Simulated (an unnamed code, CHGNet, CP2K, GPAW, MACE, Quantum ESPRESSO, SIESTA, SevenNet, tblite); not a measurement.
# Generalised stacking fault on (111) (shuffle set) of a GaAs-GaSb solid solution (48 atoms) in CP2K

How do the settings of CP2K change the result for generalised stacking fault on (111) (shuffle set) of a GaAs-GaSb solid solution (48 atoms)? A plane-wave run serves as the yardstick.

Method: the method is named at each step, in CP2K 2026.2.

**1. The starting structure**

The cell holds 48 atoms: 24 Ga, 10 Sb and 14 As. Its edges and angles: a = 8.267 Å, b = 7.159 Å, c = 20.485 Å, α = 90.0°, β = 81.3°, γ = 90.0°. Zinc-blende GaAs lattice (a = 5.8453 Å, the value set for the mixture), cell with z along [111], 2 x 1 x 2 periods; the third cell vector is tilted by 0.750 of 1/2[1-10] and lengthened by 0 Å, so the cell holds one fault (shuffle set); displaced by a Gaussian of 0.01 Å; 10 of 24 As sites given to Sb at random (lattice constant by Vegard's rule between GaAs and GaSb). Then every atom was moved at random, 0.02 Å r.m.s. a Cartesian component. The structure's axis is c.

The yardstick, on the same geometry:

* method: Kohn-Sham DFT, PBE, SSSP efficiency 1.3.0 pseudopotentials, plane waves (Quantum ESPRESSO 7.5); sssp-pbe-1.3.0-efficiency, cutoffs 60/480 Ry, Γ point
* r.m.s. force component: 0.6676 eV/Å
* longest force: 2.354 eV/Å
* pressure: 4.9 GPa
* time: 13 min on 4 MPI ranks of Arm Neoverse V1, shared host
* CPU time: 52 min

**2. PBE, DZVP-MOLOPT-SR, 800/60 Ry, diagonalisation**

Method: Kohn-Sham DFT, PBE, GTH-PBE pseudopotentials, Gaussian and plane waves, DZVP-MOLOPT-SR-GTH, diagonalisation.

The input, input.inp:

```
&GLOBAL
  PROJECT cell
  RUN_TYPE ENERGY_FORCE
  PRINT_LEVEL LOW
&END GLOBAL
&FORCE_EVAL
  METHOD QS
  STRESS_TENSOR ANALYTICAL
  &DFT
    BASIS_SET_FILE_NAME BASIS_MOLOPT
    POTENTIAL_FILE_NAME GTH_POTENTIALS
    &MGRID
      CUTOFF 800
      REL_CUTOFF 60
      NGRIDS 5
    &END MGRID
    &QS
      EPS_DEFAULT 1.0E-12
    &END QS
    &SCF
      SCF_GUESS ATOMIC
      EPS_SCF 1.0E-06
      MAX_SCF 200
      ADDED_MOS 33
      &DIAGONALIZATION
        ALGORITHM STANDARD
      &END DIAGONALIZATION
      &SMEAR ON
        METHOD FERMI_DIRAC
        ELECTRONIC_TEMPERATURE [K] 580
      &END SMEAR
      &MIXING
        METHOD BROYDEN_MIXING
        ALPHA 0.15
        NBROYDEN 8
      &END MIXING
      &PRINT
        &RESTART OFF
        &END RESTART
      &END PRINT
    &END SCF
    &XC
      &XC_FUNCTIONAL PBE
      &END XC_FUNCTIONAL
    &END XC
    &PRINT
      &MULLIKEN ON
      &END MULLIKEN
      &HIRSHFELD ON
        SHAPE_FUNCTION DENSITY
      &END HIRSHFELD
      &MO ON
        EIGENVALUES T
        OCCUPATION_NUMBERS T
        MO_INDEX_RANGE 205 228
        &EACH
          QS_SCF 0
        &END EACH
        ADD_LAST NUMERIC
      &END MO
    &END PRINT
  &END DFT
  &SUBSYS
    &CELL
      A 8.26650 0.00000 0.00000
      B 0.00000 7.15900 0.00000
      C 3.09994 0.00000 20.24871
    &END CELL
    &COORD
      Ga 6.21267 3.55545 18.98074
      Sb 6.18960 3.58057 1.27526
      Ga 6.16577 5.91534 2.12713
      As 6.18494 5.95135 4.65903
      Ga 10.36274 3.59833 18.99936
      As 2.08646 3.55623 1.24732
      Ga 2.05012 5.91240 2.12551
      As 2.08110 6.00082 4.62541
      Ga 4.12638 0.01947 18.99754
      As 4.14321 7.14891 1.29673
      Ga 4.11852 2.39268 2.12247
      As 4.15712 2.39454 4.66247
      Ga 4.12669 4.74627 5.48801
      As 4.14253 4.72530 7.96625
      Ga 6.20153 1.19534 5.47525
      Sb 6.21959 1.13864 7.97880
      Ga 6.15144 3.58501 8.86792
      Sb 6.21213 3.53225 11.38585
      Ga 6.23082 5.99087 12.22394
      Sb 6.22014 5.97633 14.75139
      Ga 8.27535 7.14454 19.00139
      Sb 8.25261 0.01360 1.27810
      Ga 8.27709 2.40141 2.07246
      As 8.22092 2.40141 4.60516
      Ga 8.25356 4.76653 5.47444
      Sb 8.28250 4.75644 8.05332
      Ga 2.06501 1.18159 5.47120
      As 2.10870 1.20128 8.01039
      Ga 2.05083 3.61930 8.82783
      As 2.10879 3.59203 11.39273
      Ga 2.06247 5.99344 12.20471
      As 10.36040 5.93674 14.74693
      Ga 4.14359 0.01997 8.79989
      As 4.11626 0.02463 11.41136
      Ga 4.14410 2.35187 12.23468
      As 4.15300 2.38924 14.79715
      Ga 4.10657 4.78744 15.62836
      Sb 4.15325 4.76167 18.13576
      Ga 6.20324 1.21896 15.60264
      Sb 6.19706 1.18474 18.17463
      Ga 8.26091 7.14361 8.89830
      Sb 8.25589 0.01919 11.38443
      Ga 8.29972 2.37571 12.21341
      As 8.23330 2.38037 14.70725
      Ga 8.27226 4.76295 15.63018
      As 8.24591 4.78099 18.14062
      Ga 10.32773 1.18460 15.57895
      Sb 10.33157 1.15518 18.14021
    &END COORD
    &KIND Ga
      BASIS_SET DZVP-MOLOPT-SR-GTH-q13
      POTENTIAL GTH-PBE-q13
    &END KIND
    &KIND Sb
      BASIS_SET DZVP-MOLOPT-SR-GTH-q5
      POTENTIAL GTH-PBE-q5
    &END KIND
    &KIND As
      BASIS_SET DZVP-MOLOPT-SR-GTH-q5
      POTENTIAL GTH-PBE-q5
    &END KIND
  &END SUBSYS
  &PRINT
    &FORCES ON
    &END FORCES
    &STRESS_TENSOR ON
    &END STRESS_TENSOR
  &END PRINT
&END FORCE_EVAL
```

Started as:

```console
OMP_NUM_THREADS=2 cp2k.psmp -i input.inp > output.txt
```

Numbers of over 12 decimals in the logs are rounded to 6 here.

What it wrote:

```text
CP2K| version string:                                       CP2K version 2026.2
 CP2K| Input file name                                                 input.inp
 GLOBAL| Basis set file name                                        BASIS_MOLOPT
 GLOBAL| Potential file name                                      GTH_POTENTIALS
 GLOBAL| Run type                                                   ENERGY_FORCE
 GLOBAL| Total number of message passing processes                             1
 GLOBAL| Number of threads for this process                                    2
 TOTAL NUMBERS AND MAXIMUM NUMBERS
  Total number of            - Atomic kinds:                                   3
                             - Atoms:                                         48
                             - Shell sets:                                    48
                             - Shells:                                       288
                             - Primitive Cartesian functions:                250
                             - Cartesian basis functions:                   1056
                             - Spherical basis functions:                    912
  Maximum angular momentum of- Orbital basis functions:                        3
                             - Local part of the GTH pseudopotential:          0
                             - Non-local part of the GTH pseudopotential:      4
 SCF PARAMETERS         Density guess:                                    ATOMIC
                        max_scf:                                             200
                        eps_scf:                                        1.00E-06
                        added MOs                                        33    0
                        Mixing method:                            BROYDEN_MIXING
                                                charge density mixing in g-space
                        Smear method:                                FERMI_DIRAC
                        Electronic temperature [K]:                        580.0
                        Electronic temperature [a.u.]:                  1.84E-03
                        Accuracy threshold:                             1.00E-10
 Extrapolation method: initial_guess
 Number of electrons:                                                        432
 Number of occupied orbitals:                                                216
 Number of molecular orbitals:                                               249
 Number of orbital functions:                                                912
 Number of independent orbital functions:                                    912
 SCF WAVEFUNCTION OPTIMIZATION
  Step     Update method      Convergence         Total energy    Change
     1 NoMix/Diag. 0.15E+00     1.16769421     -1936.2861238163 -1.94E+03
     2 Broy./Diag. 0.15E+00     0.04948109     -1934.2201819637  2.07E+00
     3 Broy./Diag. 0.15E+00     0.17268777     -1933.4811195863  7.39E-01
     4 Broy./Diag. 0.15E+00     0.03606842     -1933.1342232012  3.47E-01
[...]
16 Broy./Diag. 0.15E+00     0.00000363     -1933.5915898425 -3.96E-05
    17 Broy./Diag. 0.15E+00     0.00000040     -1933.5916096309 -1.98E-05
  *** SCF run converged in    17 steps ***
  Electronic density on regular grids:       -431.9999999925        0.0000000075
  Core density on regular grids:              431.9999999994       -0.0000000006
  Total charge density on r-space grids:        0.0000000068
  Total charge density g-space grids:           0.0000000068
  Overlap energy of the core charge distribution:               2.76597e-07
  Self energy of the core charge distribution:              -2644.457217
  Core Hamiltonian energy:                                    770.829043
  Hartree energy:                                             221.530514
  Exchange-correlation energy:                               -281.488428
  Electronic entropic energy:                                  -0.00552142
  Fermi energy:                                                 0.162148
  Total energy:                                             -1933.591610
  Total energy (extrapolated to T->0):                      -1933.588849
 MO| EIGENVALUES AND OCCUPATION NUMBERS
 MO|
 MO|  Index      Eigenvalue [a.u.]        Eigenvalue [eV]             Occupation
 MO|    205               0.119242               3.244739               2.000000
 MO|    206               0.121058               3.294158               2.000000
 MO|    207               0.121761               3.313295               2.000000
[...]
MO|    227               0.207300               5.640908               0.000000
 MO|    228               0.213463               5.808617               0.000000
 MO| Sum:                                                             432.000000
 MO| E(Fermi):            0.162148 a.u.          4.412270 eV
 !-----------------------------------------------------------------------------!
                     Mulliken Population Analysis
 #  Atom  Element  Kind  Atomic population                           Net charge
       1     Ga       1         13.086009                             -0.086009
       2     Sb       2          4.640073                              0.359927
       3     Ga       1         13.031960                             -0.031960
[...]
47     Ga       1         12.899462                              0.100538
      48     Sb       2          4.621275                              0.378725
 # Total charge                            432.000000                  0.000000
 !-----------------------------------------------------------------------------!
 !-----------------------------------------------------------------------------!
                           Hirshfeld Charges
  #Atom  Element  Kind  Ref Charge     Population                    Net charge
      1       Ga     1      13.000         12.884                         0.116
      2       Sb     2       5.000          5.052                        -0.052
      3       Ga     1      13.000         12.895                         0.105
[...]
47       Ga     1      13.000         12.875                         0.125
     48       Sb     2       5.000          5.045                        -0.045
  Total Charge                                                           -0.000
 !-----------------------------------------------------------------------------!
 ENERGY| Total FORCE_EVAL ( QS ) energy [hartree]          -1933.591609
 FORCES| Atomic forces [hartree/bohr]
 FORCES|   Atom     x               y               z               |f|
 FORCES|      1  7.51900767E-03  8.36159083E-03  2.33809658E-02   2.59445802E-02
 FORCES|      2  1.18842980E-02  3.04400231E-03 -2.61927313E-02   2.89233757E-02
 FORCES|      3 -1.43129841E-02  1.32813389E-02  2.32214618E-02   3.03396072E-02
[...]
FORCES|     47 -3.28805730E-03 -4.71563960E-03 -1.85775610E-02   1.94467054E-02
 FORCES|     48 -5.60309760E-03  1.66203740E-02 -6.64810469E-03   1.87571008E-02
 FORCES| Sum    -2.54520365E-03  8.37658002E-04  3.73765199E-03
 FORCES| Total atomic force                                       4.59888845E-03
 STRESS| Analytical stress tensor [bar]
 STRESS|                        x                   y                   z
 STRESS|      x        1.19993972675E+05  -1.78343381906E+03   1.34511904807E+04
 STRESS|      y       -1.78343381906E+03   2.02254382437E+04  -3.98783364942E+03
 STRESS|      z        1.34511904807E+04  -3.98783364942E+03   3.11259694481E+04
 STRESS| 1/3 Trace                                             5.71151267888E+04
```

Banners, paths, timers and routine set-up lines are dropped from the logs unmarked, and long logs keep their key lines alone; longer cuts are marked.

Compared with the plane-wave run:

```yaml
r_m_s_force_component: 0.6832 eV/Å
r_m_s_difference_of_force_components: 28.95 meV/Å
longest_difference_of_force_vectors: 98 meV/Å
force_difference_over_r_m_s_force: 4.336 %
slope_of_forces_against_the_reference_s: 1.023
correlation_of_force_components: 0.9993
pressure: 5.712 GPa
pressure_difference: 0.8115 GPa
```

Length of the force difference by element (eV/Å):

```csv
element,atoms,mean,most
As,14,0.017,0.032
Ga,24,0.064,0.098
Sb,10,0.024,0.034
```

Local excerpt of 9 atoms (numbers count through the whole input) about Ga9, whose charge lies farthest from its element's mean; x, y, z are measured from there.

```csv
atom,x,y,z,distance (Å),bonds,Hirshfeld charge (e),Fx,Fy,Fz (eV/Å)
Ga9,0.00,0.00,0.00,0.00,4,0.07,-0.34,-0.75,1.19
Sb48,-2.06,1.14,-0.86,2.50,4,-0.04,-0.29,0.85,-0.34
Sb40,2.07,1.17,-0.82,2.51,4,-0.04,0.23,0.12,-0.34
Sb38,0.03,-2.42,-0.86,2.57,4,-0.04,0.08,0.64,0.16
Sb22,-1.04,-0.01,2.53,2.73,4,-0.06,0.57,0.03,-1.03
Ga7,1.02,-1.27,3.38,3.75,4,0.13,0.95,-0.78,0.59
As10,3.12,-0.03,2.55,4.03,4,-0.18,0.48,0.40,-0.65
Ga1,2.09,3.54,-0.02,4.11,4,0.12,0.39,0.43,1.20
Ga5,-2.03,3.58,0.00,4.11,4,0.10,-1.74,-0.15,0.69
```

Forces lie 4.3 % from the reference's.

The difference per atom is largest on Ga (0.064 eV/Å on average, against 0.024 on Sb).

**3. PBE, SZV-MOLOPT-SR, 800/60 Ry, diagonalisation**

Method: Kohn-Sham DFT, PBE, GTH-PBE pseudopotentials, Gaussian and plane waves, SZV-MOLOPT-SR-GTH, diagonalisation.

input.inp, as its differences from that of step 2:

```diff
@@ -23,3 +23,3 @@
       MAX_SCF 200
-      ADDED_MOS 33
+      ADDED_MOS 24
       &DIAGONALIZATION
@@ -69,6 +69,31 @@
     &COORD
-[... 48 atom lines left out: the same atoms as in the first run ...]
+      SCALED
+      Ga 0.40003 0.49664 0.93738
+      Sb 0.72514 0.50015 0.06298
+      Ga 0.70648 0.82628 0.10505
+      As 0.66191 0.83131 0.23009
+      Ga 0.90172 0.50263 0.93830
+      As 0.22930 0.49675 0.06160
+      Ga 0.20864 0.82587 0.10497
+      As 0.16609 0.83822 0.22843
+      Ga 0.14734 0.00272 0.93821
+      As 0.47719 0.99859 0.06404
+      Ga 0.45891 0.33422 0.10482
+      As 0.41654 0.33448 0.23026
+      Ga 0.39757 0.66298 0.27103
+      As 0.35359 0.66005 0.39342
+      Ga 0.64880 0.16697 0.27040
+      Sb 0.60462 0.15905 0.39404
+      Ga 0.57991 0.50077 0.43795
+      Sb 0.54062 0.49340 0.56230
+      Ga 0.52736 0.83683 0.60369
+      Sb 0.47926 0.83480 0.72851
+[... 24 atom lines left out ...]
+      Ga 0.71123 0.66531 0.77191
+      As 0.66155 0.66783 0.89589
+      Ga 0.96083 0.16547 0.76938
+      Sb 0.91386 0.16136 0.89587
     &END COORD
     &KIND Ga
-      BASIS_SET DZVP-MOLOPT-SR-GTH-q13
+      BASIS_SET SZV-MOLOPT-SR-GTH-q13
       POTENTIAL GTH-PBE-q13
@@ -76,3 +101,3 @@
     &KIND Sb
-      BASIS_SET DZVP-MOLOPT-SR-GTH-q5
+      BASIS_SET SZV-MOLOPT-SR-GTH-q5
       POTENTIAL GTH-PBE-q5
@@ -80,3 +105,3 @@
     &KIND As
-      BASIS_SET DZVP-MOLOPT-SR-GTH-q5
+      BASIS_SET SZV-MOLOPT-SR-GTH-q5
       POTENTIAL GTH-PBE-q5
```

Started as:

```console
OMP_NUM_THREADS=1 cp2k.psmp -i input.inp > output.txt
```

What it wrote:

```text
CP2K| version string:                                       CP2K version 2026.2
 CP2K| Input file name                                                 input.inp
 GLOBAL| Basis set file name                                        BASIS_MOLOPT
 GLOBAL| Potential file name                                      GTH_POTENTIALS
 GLOBAL| Run type                                                   ENERGY_FORCE
 GLOBAL| Total number of message passing processes                             1
 GLOBAL| Number of threads for this process                                    1
 TOTAL NUMBERS AND MAXIMUM NUMBERS
  Total number of            - Atomic kinds:                                   3
                             - Atoms:                                         48
[... lines left out ...]
                        Smear method:                                FERMI_DIRAC
[... lines left out ...]
 Number of electrons:                                                        432
[... lines left out ...]
  Step     Update method    Convergence         Total energy    Change
[... lines left out ...]
  *** SCF run converged in    19 steps ***
[... lines left out ...]
  Fermi energy:                                                 0.181039
  Total energy:                                             -1932.953362
  Total energy (extrapolated to T->0):                      -1932.952126
[... lines left out ...]
 MO| E(Fermi):            0.181039 a.u.          4.926317 eV
[... lines left out ...]
 !-----------------------------------------------------------------------------!
 !-----------------------------------------------------------------------------!
                           Hirshfeld Charges
  #Atom  Element  Kind  Ref Charge     Population                    Net charge
      1       Ga     1      13.000         12.873                         0.127
      2       Sb     2       5.000          5.054                        -0.054
      3       Ga     1      13.000         12.887                         0.113
[...]
47       Ga     1      13.000         12.865                         0.135
     48       Sb     2       5.000          5.040                        -0.040
  Total Charge                                                           -0.000
 !-----------------------------------------------------------------------------!
 ENERGY| Total FORCE_EVAL ( QS ) energy [hartree]          -1932.953351
 FORCES| Atomic forces [hartree/bohr]
 FORCES|   Atom     x               y               z               |f|
 FORCES|      1  1.27879643E-03  8.06094524E-03  2.75557555E-02   2.87390644E-02
 FORCES|      2  1.94143373E-02  3.60261646E-03 -3.05463264E-02   3.63727012E-02
 FORCES|      3 -1.44768150E-02  1.41851794E-02  2.66906685E-02   3.35140160E-02
[...]
FORCES|     47 -4.57595644E-03 -5.86370688E-03 -1.52189167E-02   1.69392403E-02
 FORCES|     48 -4.94006433E-03  2.15613289E-02 -1.32257308E-02   2.57723707E-02
 FORCES| Sum    -2.54378907E-03  8.33665334E-04  3.73596761E-03
 FORCES| Total atomic force                                       4.59601074E-03
 STRESS| Analytical stress tensor [bar]
 STRESS|                        x                   y                   z
 STRESS|      x        1.23736569288E+05  -2.91142794658E+03   1.98553297012E+04
 STRESS|      y       -2.91142794658E+03   3.02188028254E+04  -7.73764419972E+03
 STRESS|      z        1.98553297012E+04  -7.73764419972E+03   4.69171182662E+04
 STRESS| 1/3 Trace                                             6.69574967931E+04
```

Compared with the plane-wave run:

* r.m.s. force component: 0.7928 eV/Å
* r.m.s. difference of force components: 175.3 meV/Å
* longest difference of force vectors: 564.4 meV/Å
* force difference over r.m.s. force: 26.26 %
* slope of forces against the reference's: 1.171
* correlation of force components: 0.9858
* pressure: 6.696 GPa
* pressure difference: 1.796 GPa

This is a coarse setting, run to see what it loses.

Against the first run (4.3 %), the force difference from the reference is 26 %, with 312 basis functions against 912: the smaller basis costs accuracy.

(Continued in part 2 of 4.)

[Also dropped from logs without a mark: logging warnings of Python, and SIESTA's first energy breakdown and zero terms.]

[Logs are printed without paths, hosts, clocks, repeated set-up lines and the standing remarks that a program may print on its own settings, such as how far it seeks lower states.]

[Hosts, paths, dates, database ids (printed as entryN), source tags and the programs' standing remarks are cut or masked in the printed files.]
